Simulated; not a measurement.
## Li2CO3: O-17 NMR of the central transition

Cell: a structure deposited in the COD whose atoms were relaxed with PBE, the cell held.

Space group C2/c (No. 15); a = 8.3593, b = 4.9725, c = 6.1975 Å, β = 114.83°.

```
site  Wyckoff  site symmetry       x       y       z
  Li       8f              1  0.6976  0.9472  0.8358
   C       4e              2  0.5000  0.5670  0.2500
  O7       4e              2  0.5000  0.8244  0.2500
  O9       8f              1  0.1475  0.9358  0.3127
```

One atom of each set is listed; the run and its k-mesh use a cell of 12 atoms with edges of 4.86, 4.86, 6.20 Å.

Method: Kohn–Sham DFT, r2SCAN, plane waves and PAW, scalar-relativistic, 500 eV cutoff, Γ-centred 5×5×4 k-points, Fermi–Dirac smearing 0.02 eV.

O-17 has I = 5/2 and Q = -25.58 mb (Pyykkö 2018); at 14.1 T its Larmor frequency is ν₀ = 81.4 MHz. Only the quadrupole interaction is simulated: positions count from each site's isotropic chemical shift, and shift anisotropy, dipolar and J coupling are left out.

Question: Simulate the second-order pattern (static powder, Gaussian broadening 1 kHz) of site O9 (1 C at 1.30 Å, 3 Li at 1.94–2.01 Å; also 2 Li at 3.09–3.25 Å).

Answer: The calculation gives C_Q = -8.01 MHz and η = 0.88, so ν_Q = 1.20 MHz and the centre of gravity lies at -72.9 ppm (-5.94 kHz).

```csv
offset (kHz),height
-32.31,0
-30.70,1
-29.09,20
-27.49,27
-25.88,28
-24.27,29
-22.66,30
-21.05,31
-19.45,32
-17.84,34
-16.23,36
-14.62,37
-13.01,40
-11.40,42
-9.80,45
-8.19,49
-6.58,55
-4.97,62
-3.36,75
-1.76,95
-0.15,86
1.46,100
3.07,76
4.68,43
6.28,31
7.89,29
9.50,27
11.11,25
12.72,24
14.32,17
15.93,1
17.54,0
```

The largest force is 0.5 eV/Å, so the atoms aren't at the calculated equilibrium and relaxing them would move these values.

The run behind this (12 atoms in its input) took 14 s of wall time on one thread of Intel Xeon 6975P-C (Granite Rapids). Launch command: `dft run input.yaml --threads 1 --pin off --max-ram 2560MiB --backend cpu --events-out ev --progress --plain --runs-dir out`. The host was shared with other jobs. The program was a development build.
